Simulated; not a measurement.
All numbers below come from DFT PBE, scalar-relativistic, plane waves, PAW. Settings: cutoff 420 eV, Γ-centred meshes spaced at most about 0.3 Å⁻¹, and about 0.25 Å⁻¹ or finer for metals (2π included), Gaussian smearing. No spin polarisation.

Each guess is relaxed in cell and atoms at zero pressure, on a coarse mesh first where it starts far from rest and then on a converged one. The steps can't lower the symmetry of the start, but it can rise. Energies are static (0 K, no zero-point motion).

Two unrelaxed guesses for In2GeO3:

A.

```xyz
6
Lattice="3.9943 0.0000 0.0000 -1.9971 3.4592 0.0000 0.0000 0.0000 7.1493" Properties=species:S:1:pos:R:3 pbc="T T T"
In    1.9972    1.1530    4.8952
In    0.0000    2.3061    2.2540
Ge    0.0000    0.0000    0.0000
O     1.9972    1.1530    2.5459
O     0.0000    2.3061    4.6034
O     0.0000    0.0000    3.5746
```

B.

```xyz
6
Lattice="3.3975 0.0000 0.0000 -1.6987 2.9423 0.0000 0.0000 0.0000 8.6727" Properties=species:S:1:pos:R:3 pbc="T T T"
In    0.0000    1.9616    1.4284
In    1.6988    0.9808    7.2443
Ge    0.0000    0.0000    4.3364
O     0.0000    1.9616    5.7674
O     1.6988    0.9808    2.9054
O     0.0000    0.0000    0.0000
```

Problem. Where do they end, and which end is lower?

Solution. A ends lower, by 178 meV/atom. A: P-3m1 at 16.5 Å³/atom → P-3m1 at 16.5 Å³/atom; B: P-3m1 at 14.4 Å³/atom → P-3m1 at 14.5 Å³/atom. Counting O atoms around Ge and In (those within 1.25 times the shortest such distance or 1.15 times the sum of covalent radii, 1.27 where that leaves under three; a plus sign parts nearer from farther groups; the shortest distance is added where it exceeds 1.18 times the sum of covalent radii), the end of A has In 3+3, Ge 6 from 3.4 Å and the end of B has In 6, Ge 6 from 2.5 Å. End of A. Conventional cell: a = 3.305 Å, c = 10.491 Å. In has 3 O at 2.11 Å and 3 O at 2.43 Å; around Ge lie 6 Ge at 3.31 Å and 6 O at 3.43 Å; around O on a site of symmetry 3m lie 3 In at 2.11 Å, 3 O at 3.06 Å, 6 O at 3.31 Å and 3 Ge at 3.43 Å; 1 more site not described. End of B. Conventional cell: a = 3.484 Å, c = 8.287 Å. In is surrounded by 6 O at 2.38–2.47 Å; around Ge lie 6 O at 2.48 Å; O on a site of symmetry 3m is surrounded by 3 In at 2.38 Å and 3 Ge at 2.48 Å; 1 more site not described.

Ends held by symmetry can be saddle points. Neither end is the lowest form computed: that has space group Cmc2_1 (No. 36) and lies 241 meV/atom below the better end. Weakly bound directions are ill-defined at this level, which has no dispersion term (P-3m1 at 16.5 Å³/atom), and this can change margins and order among such cells. Some structure types and database cells were kept out of the candidates from the start, so a known form may be missing.
